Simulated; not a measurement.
Ti₂SnO₆: stable or not

The structure comes from a generated guess, relaxed at this level; another structure or a mixture of phases may lie lower.

Theory: DFT PBE, scalar-relativistic, plane waves, PAW. Settings of the last relaxation (9-atom cell): 420 eV, 6×6×4 k points, Gaussian smearing of 0.02 eV, no spin polarisation.

```cif
data_structure
_symmetry_space_group_name_H-M 'P 1'
_symmetry_Int_Tables_number 1
_cell_length_a 5.7766
_cell_length_b 5.7766
_cell_length_c 6.2986
_cell_angle_alpha 90.572
_cell_angle_beta 90.572
_cell_angle_gamma 58.815
_cell_volume 179.80
loop_
_atom_site_label
_atom_site_type_symbol
_atom_site_fract_x
_atom_site_fract_y
_atom_site_fract_z
_atom_site_occupancy
Ti1 Ti 0.00090 0.52915 0.33635 1
Ti2 Ti 0.47085 0.99910 0.66365 1
Sn1 Sn 0.52536 0.47464 0.00000 1
O1 O 0.58645 0.13932 0.86883 1
O2 O 0.24963 0.59216 0.22001 1
O3 O 0.16550 0.26721 0.53867 1
O4 O 0.73279 0.83450 0.46133 1
O5 O 0.86068 0.41355 0.13117 1
O6 O 0.40784 0.75037 0.77999 1
```

The zero of energy is the elements' standard structures at the same level (O₂ as a molecule); no fitted shifts are applied. The references include grey tin.

Question: These tests were run: energy against the elements; phonons on a 2×2×1 q mesh; elastic tensor. What do they show?

Answer:

| test | result |
| --- | --- |
| energy against the elements | −2.437 eV/atom |
| phonons on a 2×2×1 q mesh | no imaginary mode on the mesh, but the interpolation dips to 83i cm⁻¹ between its points |
| elastic tensor | least eigenvalue 6 GPa |

It fails none of these tests outright. Whether a mixture of other phases lies lower isn't tested here. Undecided within the accuracy: phonons on a 2×2×1 q mesh.

The run for the phonons used a 6×6×4 k mesh. The run for the elastic tensor used a 6×6×4 k mesh.

Wall-clock times, where recorded: PBE single point (9 atoms), 25 s; PBE cell relaxation (2 runs, 9 atoms), 73 s to 5.7 min each; PBE phonon run, 24 min; PBE elastic-constant run (9 atoms), 31 min. They ran on 4 threads of Arm Neoverse V2. Launch command: `dft run input.yaml --threads 4 --pin off --max-ram 8192MiB --backend cpu --events-out ev --progress --plain --runs-dir out`. The times give a sense of scale, and aren't a controlled comparison. The hosts were shared, so the times are rough. The program was a development build.
